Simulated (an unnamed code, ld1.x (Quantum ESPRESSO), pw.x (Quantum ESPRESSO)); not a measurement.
## Ru (Z = 44): does the TM potential hold in the solid?

```json
{
 "Element": "Ru (Z = 44)",
 "Generator": "ld1.x (Quantum ESPRESSO) 7.5",
 "Type": "norm-conserving Troullier–Martins (Kleinman–Bylander form)",
 "Functional": "PBE",
 "Relativity": "scalar-relativistic",
 "Frozen core": "[Kr]",
 "Valence charge": "8",
 "Reference configuration": "4d7 5s1 5p0",
 "Partial waves": "5p (bound, empty): rc 3.65 bohr; 4d (bound): rc 1.50 bohr; 5s (bound): rc 2.55 bohr",
 "Local potential": "the s channel",
 "Core correction": "a·sin(br)/r model core inside 1.05 bohr"
}
```

Atomic tests: cutoffs needed: 55 Ry and 70 Ry (the cutoffs (Ry, on a coarse ladder) from which the occupation-weighted sum of valence levels, in a spherical-Bessel basis at the reference potential, stays within 10 and 1 mRy of its value at 400 Ry); ghost test: no extra level below or beside the all-electron valence levels (p, d, s, f tested) (spherical-Bessel basis up to 400 Ry, 20 bohr box); largest excitation error: -680 meV (all-electron minus pseudo) for 4d5 5s0 5p0, out of 7 test configurations.

Crystal test: fcc Ru in pw.x 7.5, no spin, 15³ k-points, Fermi–Dirac smearing 0.01 Ry, cutoffs 85/340 Ry. The reference is all-electron LAPW (unnamed code) with the same functional, mesh and smearing; V0 and B0 come from Birch–Murnaghan fits to the pressures at five volumes. Errors are pseudo minus all-electron; Δ is the rms difference of the E(V) curves that follow from these fits, minima aligned, over ±6 % about the mean V0. Mesh and smearing are coarse, so the numbers serve the comparison and aren't converged zero-temperature values; the lattice is a test structure that the element need not adopt.

| V (Å³/atom) | P all-electron (GPa) | P pseudo (GPa) |
| --- | --- | --- |
| 13.123 | 18.67 | 43.18 |
| 13.469 | 9.10 | 31.24 |
| 13.814 | 0.83 | 20.88 |
| 14.159 | -6.32 | 11.88 |
| 14.505 | -12.49 | 4.07 |

All-electron: a0 = 3.812 Å (V0 = 13.85 Å³/atom), B0 = 303.1 GPa.

Pseudopotential: mean pressure error (GPa): +20.29. The pressure does not cross zero within the volumes sampled, so no fit is given. The largest radius (3.65 bohr) exceeds half the bond length (2.54 bohr), so the spheres overlap, which is one possible source of error among others. This is a poor potential for the solid.

Question: At the middle volume, how do free energy and pressure move when the wave cutoff is lowered (ecutrho kept at four times it)?

Answer:

| cutoff (Ry) | shift of F (meV/atom) | shift of P (GPa) |
| --- | --- | --- |
| 38 | +1978.5 | -98.88 |
| 51 | +159.0 | -13.46 |
| 68 | +1.8 | -0.09 |

The run at the middle volume (120 k-points, 7 iterations) took about 9.1 s on one core of a shared host (AMD EPYC 9R14, 96 threads, 370 GiB, load 64).
